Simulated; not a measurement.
## Ti3BiO3: a first pass over candidate cells

The calculation used an electronic-structure code, DFT PBE, scalar-relativistic, plane waves, PAW. Each cell gets a short relaxation within its symmetry: 420 eV, a coarse mesh through Γ, smearing of 0.15 eV, at most 16 steps to 0.08 eV/Å and 0.8 GPa. Magnetic atoms start with parallel moments. Energies are free energies per atom, good to about 0.1 eV/atom between metallic cells, end volumes are rough, and groups of ends are read at 0.1 Å.

The candidates are structure types from databases with the species swapped, cells proposed by chemical analogy and random cells on Wyckoff sites, with guessed sizes. Not shown: 7 further candidates, unfinished, in doubt or set aside.

```csv
#,made from,sites,V start (Å³/atom)
1,random sites (P-4m2),"Ti 1d, 2g; Bi 1a; O 1c, 2g",14.1
2,random sites (P-6m2),"Ti 3k; Bi 1f; O 1c, 1b, 1d",17.6
3,random sites (Pm-3m),Ti 3d; Bi 1a; O 3c,14.3
4,random sites (P6/mmm),Ti 3f; Bi 1a; O 3g,15.0
5,random sites (Cmmm),"Ti 4g, 2a; Bi 2d; O 4j, 2b",15.0
6,proposed by analogy (Pm-3m),Ti 3c; Bi 1b; O 3d,13.7
7,La3GaBr3 cell (Pm-3m),Ti 3c; Bi 1b; O 3d,15.1
8,proposed by analogy (P4/mmm),"Ti 1b, 2h; Bi 1a; O 2g, 1d",13.3
9,random sites (Cmmm),"Ti 4j, 2b; Bi 2c; O 4e, 2d",17.2
10,Ce3GaBr3 cell (Pm-3m),Ti 3d; Bi 1b; O 3c,14.6
11,proposed by analogy (P-6m2),Ti 3k; Bi 1a; O 3j,13.7
12,random sites (P4mm),"Ti 2c, 1a; Bi 1a; O 2c, 1a",16.3
13,random sites (P-62m),Ti 3f; Bi 1b; O 3g,16.2
14,random sites (P6/mmm),Ti 3f; Bi 1b; O 3g,16.3
15,random sites (P6mm),"Ti 1a, 2b; Bi 1a; O 2b, 1a",17.6
16,random sites (P-62m),"Ti 2d, 1a; Bi 1b; O 3g",16.9
17,random sites (P4/mmm),"Ti 2g, 1a; Bi 1b; O 2e, 1c",15.1
18,random sites (P4/mmm),"Ti 2g, 1c; Bi 1b; O 2h, 1d",14.5
```

Problem. Rank the ends, and say which starts fall together.

Solution. The lowest end has space group P-6m2 (No. 187) and 18.1 Å³/atom; only candidate 11 reaches it. The lowest start before relaxing, candidate 8, ends close behind. 1 other end lies within 0.1 eV/atom of it, so the top isn't resolved yet.

```
 #  E start (eV/atom)  E end (eV/atom)  end group  V end (Å³/atom)       finished  same end as
11               0.63             0.00      P-6m2             18.1            yes            -
 8               0.10             0.03     P4/mmm             12.9            yes            -
18               2.45             0.45     P4/mmm             14.2            yes            -
 4               3.72             0.47     P6/mmm             17.6  stopped early            -
13               2.90             0.68      P-62m             15.8  stopped early            -
14               3.39             0.74     P6/mmm             15.3  stopped early            -
16               2.47             0.83     P6/mmm             27.4            yes            -
10               0.88             0.86      Pm-3m             13.8            yes            -
15               2.43             0.91       P6mm             20.9  stopped early            -
 2               9.34             1.05      P-6m2             20.2  stopped early            -
12               4.62             1.11       P4mm             25.2  stopped early            -
 1               1.94             1.12      P-4m2             17.2            yes            -
 9               2.00             1.39       Cmmm             17.2            yes            -
 7               1.46             1.40      Pm-3m             16.6            yes            -
 3               1.54             1.40      Pm-3m             16.6            yes            7
 6               1.64             1.40      Pm-3m             16.6            yes            7
 5               4.04             1.90       Cmmm             20.0  stopped early            -
17               5.89             2.74     P4/mmm             23.6            yes            -
```

Energies count from the lowest end; groups are read at 0.1 Å. Cells stopped early, at the step cap or the time limit, are upper bounds. Ends are matched loosely, so a merged end can be a slightly distorted copy, and ends listed apart can be strained forms of one structure.

Spin–orbit coupling, which can matter for Bi, is left out. The starting moments died out in most of the four lowest ends; another start or a finer mesh might hold them. The runs shown took about 21 CPU minutes on Intel(R) Xeon(R) 6975P-C (Granite Rapids), a shared host. Some types were kept out of the candidates beforehand, so the set may lack a known form.
